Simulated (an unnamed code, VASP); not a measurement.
## One calculation of ZnSe, two programs

```xyz
2
Lattice="-0.0854 2.7471 2.7471 2.7471 -0.0854 2.7471 2.7471 2.7471 -0.0854" Properties=species:S:1:pos:R:3 pbc="T T T"
Zn   -0.0173   -0.0173   -0.0173
Se    1.3695    1.3695    1.3695
```

Change from the starting cell: shear_111 strain -4.5%.

Alike in both runs: task single point; functional r2SCAN; k mesh 8 × 8 × 8; no spin polarisation.

|  | VASP | unnamed code |
| --- | --- | --- |
| version | VASP 6.6.1 | unnamed code |
| potentials or method | VASP PAW PBE potentials, release 64 (Zn, Se) | plane waves, PAW |
| plane-wave cutoff (eV) | 520 | 500 |
| occupations | gaussian, width 0.01 eV | fixed |
| valence electrons in the cell | 18 | 28 |

|  | VASP | unnamed code | unnamed code less VASP |
| --- | --- | --- | --- |
| gap on the k mesh at the Fermi level (eV) | 1.86 | 1.85 | -0.005 |
| pressure (GPa) | 3.5 | 3.3 | -0.13 |
| largest component of the traceless stress (GPa) | 1.23 | 1.24 | +0.012 |

The two sets of potentials don't hold the same shells in valence.

Caveats: the PAW data sets were made with another functional, which shifts forces and pressure a little (VASP).
